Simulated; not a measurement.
The elements of this relaxed trial crystal are hidden behind letters.

```
lattice vectors (Å)
   2.3631   -4.1436    0.0000
   2.3631    4.1436    0.0000
   0.0000    0.0000    9.4508
fractional positions
X 0.3378 0.6622 0.7495
X 0.8378 0.1622 0.5000
X 0.3378 0.6622 0.2505
X 0.8374 0.1626 0.0000
X 0.6622 0.3378 0.7495
X 0.1622 0.8378 0.5000
X 0.6622 0.3378 0.2505
X 0.1626 0.8374 0.0000
Z 0.5000 0.5000 0.5000
Q 0.0000 0.0000 0.7497
Q 0.0000 0.0000 0.2503
Q 0.5000 0.5000 0.0000
```

Method: DFT PBE, scalar-relativistic, plane waves, PAW. Cutoff 420 eV, Γ-centred 10×10×4 mesh (12-atom cell), Gaussian smearing of 0.10 eV, no spin polarisation.

```
Space group                                 : Cmmm (No. 65)
Conventional cell                           : a = 4.726 Å, b = 8.287 Å, c = 9.451 Å
Volume per atom                             : 15.42 Å³
Density                                     : 11.02 g/cm³
Energy over the elements                    : +0.02 eV/atom
Gap on the 10×10×4 mesh of the 12-atom cell : 0 eV (a metal)
```

Energies are uncorrected and count from the elements' standard states at the same level.

Question: X is a p-block element of period 4, Z is a d-block element of period 5 and Q is a d-block element of period 6. Which elements are they?

Answer: X = Ge, Z = Mo, Q = W, so the formula is Ge8MoW3. Density times volume gives a mean mass of 11.02 × 15.42/1.6605 = 102.3 u per atom, and this set has 102.4 u. Around Ge on a site of symmetry m lie 5 Ge at 2.69–2.78 Å, 1 Mo at 2.71 Å, 4 W at 2.72–2.80 Å and 4 Ge at 3.34 Å; Mo has 10 Ge at 2.71–2.80 Å and 4 W at 3.34 Å; around W on a site of symmetry mm2 lie 10 Ge at 2.72–2.80 Å, 2 Mo at 3.34 Å and 2 W at 3.34 Å; 3 more sites not described. Other sets within the hints have nearly the same mass, so mass alone doesn't settle it; this one was computed.

These runs have no spin–orbit coupling, which can matter for W. A structure relaxed within its symmetry needn't be a true minimum.

Wall time of the runs with 12 atoms in the input, where recorded: PBE single point (2 runs), 4 to 15 s each; PBE cell relaxation, 54 s. They ran on 4 threads of Intel Xeon Platinum 8259CL (Skylake/Cascade Lake). Launch command: `dft run input.yaml --threads 4 --pin off --max-ram 8192MiB --backend cpu --events-out ev --progress --plain --runs-dir out`. Each time covers all that its run computed. The hosts were shared, so the times are rough. The program was a development build.
